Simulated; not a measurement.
In NdN (rock salt type) the Nd atom of the primitive cell, with all its periodic images, is moved by 0.02 Å along x.

```
Nd N
1.0
     0.00000    2.56600    2.56600
     2.56600    0.00000    2.56600
     2.56600    2.56600    0.00000
Nd N
1 1
Direct
  0.99610 0.00390 0.00390
  0.50000 0.50000 0.50000
```

Theory: PBE, all-electron LAPW, point nucleus (development build).

k-mesh 8×8×8 Γ-centred; Fermi–Dirac smearing of 0.1 eV; no spin polarisation; no spin–orbit coupling.

Question: What force results, and what does it mean for the zone-centre vibration?

Answer: The force on it along the displacement is -0.0254 eV/Å, a force constant of 1.27 eV/Å². The cell stands under a pressure of -11.2 GPa, which shifts the constant from its value at the relaxed volume. With the reduced mass of 12.77 u the zone-centre optical mode lies at 164 cm⁻¹ (4.93 THz) in this finite-step estimate.

```json
{"atom": "Nd1", "Fx (eV/Å)": "-0.0254", "Fy (eV/Å)": "0.0000", "Fz (eV/Å)": "0.0000"}
{"atom": "N2", "Fx (eV/Å)": "0.0254", "Fy (eV/Å)": "0.0000", "Fz (eV/Å)": "0.0000"}
```

The k-mesh is modest, so these values aren't fully converged in k. The open f shell is treated without spin here, so this is a model state and not the ground state.
